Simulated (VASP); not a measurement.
# TiCo: convergence, optical spectrum of independent particles

TiCo, Pm-3m (no. 221), 2 atoms in the cell. PBE, independent-particle dielectric function; PAW potentials Co, Ti_sv (PBE set). VASP 6.6.1.

Wanted: intraband plasma frequency within 3 %; spectrum broadened by 0.3 eV (imaginary part of ε) within 12 %.

POSCAR:
```
TiCo
1.0
    2.9861109900      0.0000000000      0.0000000000
    0.0000000000      2.9861109900      0.0000000000
    0.0000000000      0.0000000000      2.9861109900
Co Ti
1 1
Direct
    0.5000000000      0.5000000000      0.5000000000
    0.0000000000      0.0000000000      0.0000000000
```

The series start from Bands in all (NBANDS): 22; Plane-wave cutoff (eV): 320; k mesh: 14 × 14 × 14; Occupations (ISMEAR): 0. Each series keeps the choices made before it, and each single choice may use up half of a tolerance. Times cover all steps of a run.

## Bands in all (NBANDS)

| Bands in all (NBANDS) | Intraband plasma frequency (eV) | Spectrum broadened by 0.3 eV (imaginary part of ε), largest deviation against the largest value |
|---|---|---|
| 14 | 4.952 | 17 % |
| 18 | 4.952 | 0.064 % |
| 22 | 4.952 | 0.0034 % |
| 28 | 4.952 | 0 % |
| 40 (reference) | 4.952 | 0 % |

Chosen: 18, the loosest value from which every tighter one stays within half of the tolerance.

## Plane-wave cutoff (eV)

| Plane-wave cutoff (eV) | Intraband plasma frequency (eV) | Spectrum broadened by 0.3 eV (imaginary part of ε), largest deviation against the largest value |
|---|---|---|
| 200 | 5.039 | 4.2 % |
| 240 | 4.971 | 2.6 % |
| 280 | 4.954 | 0.21 % |
| 320 | 4.952 | 0.32 % |
| 390 (reference) | 4.953 | 0 % |

Chosen: 240.

## k mesh

| k mesh | Intraband plasma frequency (eV) | Spectrum broadened by 0.3 eV (imaginary part of ε), largest deviation against the largest value | Time (s) |
|---|---|---|---|
| 8 × 8 × 8 | 5.403 | 61 % | 7.3 |
| 10 × 10 × 10 | 4.963 | 35 % | 8.1 |
| 14 × 14 × 14 | 4.971 | 14 % | 10 |
| 18 × 18 × 18 | 5.039 | 11 % | 14 |
| 23 × 23 × 23 (reference) | 5.12 | 0 % | 18 |

Chosen: 23 × 23 × 23; the next looser run is off by more than half of the tolerance, so convergence isn't shown beyond this value.

## Occupations (ISMEAR)

| Occupations (ISMEAR) | Intraband plasma frequency (eV) | Spectrum broadened by 0.3 eV (imaginary part of ε), largest deviation against the largest value | Time (s) |
|---|---|---|---|
| 0 | 5.12 | 0 % | 18 |
| -1 | 5.099 | 24 % | 15 |
| 1 | 5.108 | 11 % | 18 |

Chosen: 0; no other choice that stays within half of the tolerance saves 30 % of the time.

## All choices together

| Input | Intraband plasma frequency (eV) | Spectrum broadened by 0.3 eV (imaginary part of ε), largest deviation against the largest value |
|---|---|---|
| ground-state mesh, default bands (naive) | 4.819 | 6.9 % |
| chosen settings | 5.12 | 0.81 % |
| reference settings throughout | 5.079 | 0 % |

The chosen settings stay within the tolerance of the reference run, but the reference itself isn't shown to be converged in: k mesh.

## The input

INCAR.step1:
```
PREC = Accurate
ENCUT = 240
ISMEAR = 1
SIGMA = 0.1
EDIFF = 1E-7
LASPH = True
KPAR = 4
LWAVE = False
LCHARG = True
ISPIN = 2
MAGMOM = 2 1
LMAXMIX = 4
```

INCAR.step2:
```
PREC = Accurate
ENCUT = 240
ISMEAR = 0
SIGMA = 0.3
EDIFF = 1E-6
LASPH = True
KPAR = 4
LWAVE = False
LCHARG = False
ISPIN = 2
MAGMOM = 2 1
LMAXMIX = 4
ICHARG = 11
LOPTICS = True
NBANDS = 18
NEDOS = 3000
OMEGAMAX = 30
CSHIFT = 0.1
```

KPOINTS.step1:
```
k-points
0
Gamma
  9 9 9
```

KPOINTS.step2:
```
Automatic mesh
0
Gamma
  23 23 23
  0 0 0
```

Commands (each step's output is kept before the next begins):
```
cat potpaw_PBE.64/Co/POTCAR potpaw_PBE.64/Ti_sv/POTCAR > POTCAR
cp INCAR.step1 INCAR
cp KPOINTS.step1 KPOINTS
mpirun -np 4 vasp_std > vasp.out
cp INCAR.step2 INCAR
cp KPOINTS.step2 KPOINTS
mpirun -np 4 vasp_std > vasp.out
```

Limits: Spectra are compared up to 10 eV; the smearing width was kept fixed.

The chosen input took VASP 6.6.1 18 s on 4 cores (Intel Xeon Platinum 8375C @ 2.90GHz (Ice Lake)), a shared host.

## An input that fails: LPEAD on a metal

It runs to its end, but against the unchanged starting input it is off by 100 % in the intraband plasma frequency, 100 % in the spectrum broadened by 0.3 eV (imaginary part of ε).

k mesh: 14 × 14 × 14 becomes 8 × 8 × 8.

Changes against the starting input:
```
(step 2)
+ LPEAD = True
```
